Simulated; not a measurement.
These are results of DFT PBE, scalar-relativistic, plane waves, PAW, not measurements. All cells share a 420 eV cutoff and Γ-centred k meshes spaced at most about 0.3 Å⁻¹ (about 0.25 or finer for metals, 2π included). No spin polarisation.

Temperature and zero-point effects are left out.

Two relaxed structures of Ge2SbO4:

A. Space group P-3m1 (No. 164), trigonal, a = 2.955 Å, c = 16.245 Å. Around Ge lie 6 O at 1.96 Å; Sb has 6 Sb at 2.95 Å; O on its first site is surrounded by 3 Ge at 1.96 Å; around O on its second site lie 3 Ge at 1.96 Å.

B. Space group Pbam (No. 55), orthorhombic, a = 7.502 Å, b = 9.214 Å, c = 3.252 Å. Around Ge lie 3 O at 2.00–2.04 Å; Sb has 6 O at 2.16–2.18 Å; O on its first site has 2 Ge at 2.04 Å and 1 Sb at 2.18 Å; O on its second site is surrounded by 1 Ge at 2.00 Å and 2 Sb at 2.16 Å.

Task: Which form is favoured at zero pressure, and by what margin per atom?

Result: A is lower, by 118 meV/atom. A has space group P-3m1 (No. 164), 17.5 Å³/atom and no gap on its mesh; B has space group Pbam (No. 55), 16.1 Å³/atom and no gap. Counting O atoms around Ge and Sb (those within 1.25 times the shortest such distance or 1.15 times the sum of covalent radii, 1.27 where that leaves under three; a plus sign parts nearer from farther groups; the shortest distance is added where it exceeds 1.18 times the sum of covalent radii), A has Ge 6, Sb 6+6 from 4.6 Å and B has Ge 3, Sb 6. A holds Sb–Sb nets (shortest 2.95 Å); in B the shortest Sb–Sb distance is 3.25 Å, near bonding range too. Both come from invented guesses.

Weakly bound directions are ill-defined at this level, which has no dispersion term (P-3m1), and this can change margins and order among such cells. These runs have no spin–orbit coupling, which can matter for Sb. In P-3m1 an odd number of electrons in the primitive cell allows no gap without spin; a larger cell or a magnetic state could open one. A magnetic state wasn't ruled out in cells without spin, among them P-3m1. Cells relaxed within their symmetry can be saddle points.
